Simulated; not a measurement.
## Structure optimisation: palladium, bcc

The calculation used DFT, r2SCAN, plane waves (500 eV) with PAW, scalar-relativistic. (PAW data from PBE, frozen cores regenerated.)

k-point mesh 14×14×14, Fermi-Dirac smearing 0.1 eV, no spin polarisation. Cell and atoms relax.

Starting structure:

```
CELL_PARAMETERS angstrom
-1.54367 1.54367 1.54367
1.54367 -1.54367 1.54367
1.54367 1.54367 -1.54367
ATOMIC_POSITIONS crystal
Pd 0.00000 0.00000 0.00000
```

Question: The pressure at the start is 4.5 GPa. By how much does the volume change?

Answer: From 14.71 to 15.06 Å³ per atom, 2.4 %. The final cell has a = 3.112 Å.

Question: How much energy does the relaxation gain?

Answer: 4.8 meV per atom.

Path of the relaxation (the plane waves are chosen anew near the end, which can shift the energy a little):

```json
{"step": "0", "E − E(final) (meV/atom)": "4.83", "V (Å³/atom)": "14.714", "P (GPa)": "4.51", "max force (eV/Å)": "0.000"}
{"step": "1", "E − E(final) (meV/atom)": "2.97", "V (Å³/atom)": "15.292", "P (GPa)": "-2.58", "max force (eV/Å)": "0.000"}
{"step": "2", "E − E(final) (meV/atom)": "0.71", "V (Å³/atom)": "15.076", "P (GPa)": "-0.14", "max force (eV/Å)": "0.000"}
{"step": "3", "E − E(final) (meV/atom)": "0.69", "V (Å³/atom)": "15.064", "P (GPa)": "0.00", "max force (eV/Å)": "0.000"}
{"step": "4", "E − E(final) (meV/atom)": "0.00", "V (Å³/atom)": "15.064", "P (GPa)": "0.03", "max force (eV/Å)": "0.000"}
```

Cost: the r2SCAN relaxation behind this took 23 s of wall time on one thread of Intel Xeon Platinum 8259CL (Skylake/Cascade Lake). Launch command: `dft run input.yaml --threads 1 --pin off --max-ram 3584MiB --backend cpu --events-out ev --progress --plain --runs-dir out`. The host was shared with other jobs. The program was a development build.
